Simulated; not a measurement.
**AcN in the zincblende structure**

Level of theory: DFT, PBEsol, scalar-relativistic, no spin polarisation; plane waves to 600 eV with PAW datasets, 10×10×10 k-mesh, Gaussian smearing of 0.05 eV; PAW files: the program's generated set soft_2.

```
Ac N
1.0
     0.00000    2.88420    2.88420
     2.88420    0.00000    2.88420
     2.88420    2.88420    0.00000
Ac N
1 1
Cartesian
  0.0000 0.0000 0.0000
  1.4421 1.4421 1.4421
```

This is a trial structure made by placing the elements on a prototype's sites, so it needn't be the stable form.

Cell and atoms are those of this level's equilibrium.

| Quantity | Value |
| --- | --- |
| Space group | F-43m (No. 216) |
| Volume | 23.99 Å³/atom |
| Band gap | 0.08 eV (close to the smearing width) |
| Smallest direct gap | 2.13 eV |
| f electrons (orthogonalised atomic orbitals) | Ac 0.50 |
| Formation energy from the elements (0 K, uncorrected) | -1.09 eV/atom |
| Bulk modulus (Birch–Murnaghan) | 80 GPa |
| Pressure derivative B0′ | 3.6 |

Formal charges Ac³⁺, N³⁻ balance and leave closed shells on every ion, so a band insulator is expected, and the gap is 0.08 eV (close to the smearing width).

No spin–orbit coupling, a notable omission for heavy elements.

Time and hardware: 5 of the runs behind this (PBEsol single point; inputs of 2 atoms) needed 2.5 to 12 s of wall time each (median 2.6 s), on 4 threads of Arm Neoverse V1. Launch command: `dft run input.yaml --threads 4 --pin off --max-ram 4096MiB --backend cpu --events-out ev --progress --plain --runs-dir out`. The hosts were shared, so the times are rough. The program was a development build.
